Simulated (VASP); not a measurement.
Here is a VASP 6.6.1 calculation.

INCAR

```
SYSTEM = MgS
ALGO = Normal
DIPOL = 0.5 0.5 0.500
EDIFF = 1E-7
ENCUT = 520
GGA = PE
IDIPOL = 3
ISIF = 2
ISMEAR = 0
KPAR = 2
LASPH = .True.
LCHARG = .True.
LDIPOL = .True.
LREAL = .False.
LVACPOTAV = .True.
LVHAR = .True.
LWAVE = .False.
NELM = 60
PREC = Accurate
SIGMA = 0.03
```

File KPOINTS:

```
k-points
0
Gamma
  7 7 1
  0 0 0
```

POSCAR

```
MgS                                     
1.0
    3.6698842000      0.0000000000      0.0000000000
    0.0000000000      3.6698842000      0.0000000000
    0.0000000000      0.0000000000     21.7850000000
  Mg              S             
     4     4
Direct
     0.0000000000000000    0.0000000000000000    0.3260760763299481
     0.5000000000000000    0.5000000000000000    0.4362867850780049
     0.0000000000000000    1.0000000000000000    0.5637132149219949
     0.5000000000000000    0.5000000000000000    0.6739239236700518
     0.5000000000000000    0.5000000000000000    0.3158386410935387
     0.0000000000000000    0.0000000000000000    0.4415990284938857
     0.5000000000000000    0.5000000000000000    0.5584009715061142
     0.0000000000000000    0.0000000000000000    0.6841613589064611
```

Potentials or basis: VASP PAW PBE potentials, release 64 (Mg, S).

Command:

```bash
$ cat potpaw_PBE.64/Mg/POTCAR potpaw_PBE.64/S/POTCAR > POTCAR
$ mpirun -np 2 vasp_std > vasp.out
```

Problem. Predict the ionisation potential of the upper face.

Solution. 5.61 eV.

Problem. What does it give for the band gap on the k mesh?

Solution. 3.12 eV, indirect (least direct gap 3.31 eV).

Forces in eV/Å, atoms in the order of the input:
```
Mg   0.000  0.000 -0.009
Mg   0.000  0.000 -0.004
Mg   0.000  0.000  0.004
Mg   0.000  0.000  0.009
S    0.000  0.000 -0.005
S    0.000  0.000  0.005
S    0.000  0.000 -0.005
S    0.000  0.000  0.005
```

Expect the measured gap to be larger: semilocal functionals such as PBE lack the derivative discontinuity.

The VASP run behind this took 69 s of wall time on 2 MPI ranks of Intel Xeon Platinum 8259CL (Skylake/Cascade Lake). The host was shared with other jobs, which can slow a run.
